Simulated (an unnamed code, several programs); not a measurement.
An ordered 6-atom cell of Sr₂CaTe₃ on the rocksalt lattice (I4/mmm), relaxed with r2SCAN in the unnamed code (plane waves, PAW): space group I4/mmm (No. 139), tetragonal; a = 4.675 Å, c = 19.778 Å in the conventional setting, 36.02 Å³ an atom. Sr is surrounded by 6 Te at 3.29–3.37 Å; Te is surrounded by 1 Ca at 3.23 Å and 5 Sr at 3.31–3.37 Å; Te is surrounded by 2 Sr at 3.29 Å and 4 Ca at 3.31 Å; Ca is surrounded by 6 Te at 3.23–3.31 Å. The cell was then scaled with its shape and fractional coordinates held, which makes it stiffer than a relaxed compression. The calculation is spin-unpolarised, and the structure need not be a phase that has been made.

| V (Å³/atom) | E (meV/atom) |
| --- | --- |
| 33.862 | 16.43 |
| 34.942 | 3.90 |
| 36.023 | 0.00 |
| 38.184 | 13.31 |

**Question.** Pass a cubic E = c₀ + c₁u + c₂u² + c₃u³, with u = V − 35.753 Å³, through these points.

**Answer.** c₀ = 0.23, c₁ = -1.734, c₂ = 3.313, c₃ = -0.1589 (meV and Å³).

**Question.** Where is the minimum, and what bulk modulus follows?

**Answer.** dE/du = 0 at u = +0.267, so V₀ = 36.02 Å³. B = V₀ d²E/dV² = 36.02 × (2c₂ + 6c₃u) = 36.02 × 6.371 = 229 meV/Å³, and 1 meV/Å³ is 0.16022 GPa: 37 GPa. A third-order Birch-Murnaghan fit to all five points gives 36.02 Å³ and 36 GPa.

**Question.** Predict the energy and the pressure at the withheld volume, 37.104 Å³.

**Answer.** With u = +1.351: E ≈ 3.54 meV and P = −dE/dV ≈ -1.02 GPa. The run gives 3.49 meV and, from its stress, -1.01 GPa.

Time and hardware: 5 of the runs behind this (r2SCAN single point; inputs of 6 atoms) took 15 to 18 s of wall time each (median 17 s), on 2 threads of Arm Neoverse V2. Launch command: `dft run input.yaml --threads 2 --pin off --max-ram 3686MiB --backend cpu --events-out ev --progress --plain --runs-dir out`. The hosts were shared, so the times are rough. The unnamed code was a development build.
